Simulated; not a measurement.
input.yaml

```yaml
crystal:
  lattice:
    - [3.2522339613, 0.0, 0.0]
    - [-1.6261169806, 2.8165172295, 0.0]
    - [0.0, 0.0, 5.1990389904]
  atoms:
    - { symbol: Zr, position: [0.3333333333, 0.6666666667, 0.25] }
    - { symbol: Zr, position: [0.6666666667, 0.3333333333, 0.75] }
hamiltonian:
  xc: revpbe
  pseudopotentials:
    kind: paw_fr
    paw:
      Zr: "pseudopotentials/Zr.paw"
basis:
  ecutwfc: 420
  fft_grid_basis: typed
kpoints:
  mp_grid: { grid: [11, 11, 6], shift: [0, 0, 0] }
magnetization:
  noncollinear: true
  spin_orbit: true
scf:
  occupations: { method: fermi_dirac, width: 0.1 }
```

and its output:

```
Engine: dft, x86_64-unknown-linux-gnu
Pseudopotentials: kind: paw_fr
Pseudopotential: Zr, paw_fr, valence charge 12, recommended cutoff 420 eV (normal) 
Functional definition: revPBE
  parameter kappa = 1.245
  parameter beta = 0.06672455060314922
  exchange = pbe_x(kappa = kappa, mu = beta*pi^2/3)
  correlation = pbe_c(beta = beta)
non-collinear run that drives no moment, with spin-orbit: no starting moment large enough to seed its density (crystal.atoms[].spin), no starting occupations that ask for one, no magnetisation constraint and no magnetic field, so the semilocal B_xc is pinned to zero
Crystal: 2 atoms, lattice volume = 47.623 Å³
Basis set: ecut = 420 eV, 941 PW (Γ)
Bands: 32, of which v1, the nominal top of the filled ones, is band 24 counted from 1 (23 counted from 0)
Symmetry: 24 space group operations + 24 with time reversal
Magnetic group: BNS 194.264 (UNI 1494), of the structure as read, at distance tolerance 3.6e-5 Å
k-points: 64 of 726
Projection manifold: j_resolved (fully-relativistic pseudo-atomic orbitals)
Non-local potential: Zr, projectors of the file, l = 0: 3, l = 1: 4, l = 2: 4, l = 3: 4
PAW form: soft (Blöchl's): semilocal exchange-correlation on the pseudo side does not see the compensation charge
PAW frozen core: Zr, regenerated for the run's functional, and the local potential with it (the file was generated under x = pbe(κ = 0.804, μ = 0.2195149727645171), c = pbe(β = 0.06672455060314922))
PAW one-centre angular grid: Zr, 590 points (default); XC on 64 Gauss nodes
Initial density: superposition of atomic densities (chi_scale 0.1, normalization cell)
Initial wavefunctions: pseudopotential atomic-orbital guess
Functional: x = revpbe(κ = 1.245, μ = 0.2195149727645171), c = pbe(β = 0.06672455060314922)
SCF iter   1: F=—  HF=-8379.307424 eV  |F-HF|=—  |Δ(HF+E_count)|=         —  Δρ=2.91e-2  dr2=5.30e-1  dr2_m=0.00e0 (ungated)  ethr=3.10e-3  |M|=0.00e0 ∫|m|=0.00e0 μB  |m|>n=0.0e0 m-floor=0.0e0 τ_xc=0.0e0  β_m=0.30  ⟨swp⟩=4.9  Hψ=4844  notcnv=0
spin=Noncollinear: Kerker preconditioning applied to the charge; magnetization (m_x, m_y, m_z) channels mix plain (no charge-response kernel on spin).
SCF iter   2: F=—  HF=-8379.230127 eV  |F-HF|=—  |Δ(HF+E_count)|=   7.73e-2  Δρ=2.25e-2  dr2=3.14e-1  dr2_m=0.00e0 (ungated)  ethr=2.21e-3  |M|=0.00e0 ∫|m|=0.00e0 μB  |m|>n=0.0e0 m-floor=0.0e0 τ_xc=0.0e0  β_m=0.65  ⟨swp⟩=2.0  Hψ=1417  notcnv=0
SCF iter   3: F=—  HF=-8379.134495 eV  |F-HF|=—  |Δ(HF+E_count)|=   9.56e-2  Δρ=3.13e-3  dr2=3.19e-3  dr2_m=0.00e0 (ungated)  ethr=1.31e-3  |M|=0.00e0 ∫|m|=0.00e0 μB  |m|>n=0.0e0 m-floor=0.0e0 τ_xc=0.0e0  β_m=0.82  ⟨swp⟩=2.3  Hψ=1850  notcnv=0
SCF iter   4: F=—  HF=-8379.134430 eV  |F-HF|=—  |Δ(HF+E_count)|=   6.49e-5  Δρ=1.00e-3  dr2=5.31e-4  dr2_m=0.00e0 (ungated)  ethr=1.33e-5  |M|=0.00e0 ∫|m|=0.00e0 μB  |m|>n=0.0e0 m-floor=0.0e0 τ_xc=0.0e0  β_m=0.91  ⟨swp⟩=2.0  Hψ=1787  notcnv=0
SCF iter   5: F=—  HF=-8379.134352 eV  |F-HF|=—  |Δ(HF+E_count)|=   7.81e-5  Δρ=8.18e-5  dr2=2.87e-6  dr2_m=0.00e0 (ungated)  ethr=2.21e-6  |M|=0.00e0 ∫|m|=0.00e0 μB  |m|>n=0.0e0 m-floor=0.0e0 τ_xc=0.0e0  β_m=0.96  ⟨swp⟩=2.6  Hψ=1553  notcnv=0
SCF iter   6: F=—  HF=-8379.134353 eV  |F-HF|=—  |Δ(HF+E_count)|=   6.61e-7  Δρ=1.76e-5  dr2=1.27e-7  dr2_m=0.00e0 (ungated)  ethr=1.19e-8  |M|=0.00e0 ∫|m|=0.00e0 μB  |m|>n=0.0e0 m-floor=0.0e0 τ_xc=0.0e0  β_m=0.98  ⟨swp⟩=2.2  Hψ=1513  notcnv=0
SCF iter   7: F=-8379.134353 eV  HF=-8379.134353 eV  |F-HF|=2.15e-10  |Δ(HF+E_count)|=   1.01e-8  Δρ=3.03e-6  dr2=3.91e-9  dr2_m=0.00e0 (ungated)  ethr=4.17e-10  |M|=0.00e0 ∫|m|=0.00e0 μB  |m|>n=0.0e0 m-floor=0.0e0 τ_xc=0.0e0  ⟨swp⟩=2.0  Hψ=2036  notcnv=0
SCF 1 converged in 7 iterations: F = -8379.134353 eV  dr2 = 3.91e-9
SCF converged after 7 iterations
Magnetization: |M| = 0.0000 μB,  M = (+0.0000, +0.0000, +0.0000) μB
Absolute magnetization: 0.0000 μB (∫|m|)
  site 0: m = (+0.0000, +0.0000, +0.0000) μB, |m| = 0.0000 μB  (R = 1.32 Å)
  site 1: m = (+0.0000, +0.0000, +0.0000) μB, |m| = 0.0000 μB  (R = 1.32 Å)
Free energy (F): -8379.134353 eV
Harris-Foulkes:  -8379.134353 eV  (|F-HF|=2.15e-10)
Internal energy: -8379.063184 eV  (E = F + TS)
E sigma→0 (E₀):  -8379.098769 eV
Entropy (-TS):   -0.071168 eV (-35.584 meV/atom)
Fermi energy:    13.681280 eV
--- Per-component energies (eV) ---
  E_band       = -201.932593
  E_kinetic    = 663.807471
  E_local      = -1273.591199  (includes V_loc(G=0)·N_el)
  E_nonlocal   = 159.775207
  E_hartree    = 394.393717
  E_xc         = -322.777328
  E_vxc        = -380.547104  (∫ρ·V_xc dr)
  E_paw        = -5919.058985  (= ΣΔE_a)
  E_vpaw       = -160.163045  (= ΣTr[D̂ρ^β])
  E_aug_tail   = 0.000049  (compensation charges beyond the density's cutoff)
  E_ewald      = -2081.500378
  E_core_change = -0.111738  (= ΣΔE_core)
  E_smearing   = -0.071168  (= −TS)
  E_closure    = 0.000000  (closes the sum)
  Σ components = -8379.134353   (vs F -8379.134353, Δ=0.00e0)
```

Run time: the run behind this (2 atoms in its input) needed 14 s of wall time on one thread (processor not recorded). The program was a development build.
